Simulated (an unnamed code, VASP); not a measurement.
One calculation of TiO, two programs

INCAR

```
PREC = Accurate
ENCUT = 520
EDIFF = 1E-6
ISMEAR = 0
SIGMA = 0.05
LREAL = F
LASPH = T
NELM = 80
ALGO = Normal
ISIF = 2
LWAVE = F
LCHARG = T
ISPIN = 2
MAGMOM = 0 0
LORBIT = 11
LMAXMIX = 4
LDAU = T
LDAUTYPE = 2
LDAUL = 2 -1
LDAUU = 2 0
LDAUJ = 0 0
LDAUPRINT = 1
METAGGA = R2SCAN
LMIXTAU = T
LELF = T
LVHAR = T
```

File KPOINTS:

```
Automatic mesh
0
Gamma
  7 7 7
```

The input POSCAR:

```
TiO
1.0
    2.7083400800      0.0000000000      0.0000000000
    0.0000000000      2.7083400800      0.0000000000
    0.0000000000      0.0000000000      2.7083400800
Ti O
1 1
Direct
    0.0000000000      0.0000000000      0.0000000000
    0.5000000000      0.5000000000      0.5000000000
```

File input.yaml:

```yaml
crystal:
  lattice:
    - [2.70834008, 0.0, 0.0]
    - [0.0, 2.70834008, 0.0]
    - [0.0, 0.0, 2.70834008]
  atoms:
    - { symbol: Ti, position: [0.0, 0.0, 0.0] }
    - { symbol: O, position: [0.5, 0.5, 0.5] }
hamiltonian:
  xc: r2scan
  pseudopotentials: { kind: paw }
  hubbard: { sites: [{ species: Ti, l: d, u_eff: 2.0 }] }
magnetization:
  spin_polarized: true
kpoints:
  mp_grid: { grid: [7, 7, 7] }
scf:
  occupations: { method: gaussian, width: 0.05 }
output:
  forces: true
  stress: true
  eigenvalues: true
  write_density: true
  write_potential: true
  elf: true
  volumetric_format: npy
```

The cell comes from a database or a generator and needn't be the stable form of this composition.

Alike in both runs: task single point; functional r2SCAN; k mesh 7 × 7 × 7; occupations gaussian, width 0.05 eV; collinear spin, zero start; Hubbard terms Ti d U = 2 eV.

```csv
,VASP,unnamed code
version,VASP 6.6.1,unnamed code
potentials or method,"VASP PAW PBE potentials, release 64 (Ti_sv, O)",unnamed-code PAW
plane-wave cutoff (eV),520,500
valence electrons in the cell,18,18
```

The unnamed code gave:

```
gap on the k mesh at the Fermi level (eV)                     : none
pressure (GPa)                                                : -15.2
net moment per atom (μB)                                      : 0.11
size of the moment on the site where the two differ most (μB) : 0.16
```

Which values does VASP return?

gap on the k mesh at the Fermi level (eV): none; pressure (GPa): -12.9; net moment per atom (μB): 0.11; size of the moment on the site where the two differ most (μB): 0.18.

Site moments also hang on the region over which each program counts them. The programs project onto different local orbitals, so the same U acts differently. A gap of «none» marks a metal or a gap that the smearing closes.

Caveats: the PAW data sets were made with another functional, which shifts forces and pressure a little (VASP); the magnetic or orbital state may not be the lowest (unnamed code); the PAW data sets come from PBE, with cores solved anew for the run's functional, which leaves a small shift of forces and pressure (unnamed code).

Run times:

- unnamed code: 2.3 s of wall time on 2 threads of an Arm Neoverse V2, started by `dft run input.yaml --threads 2 --pin off --max-ram 5632MiB --backend cpu --events-out ev --progress --plain --runs-dir out`.

Each time is that of a single run on a shared host, so it is rough. A time includes anything else that the run computed. The unnamed code was a development build.
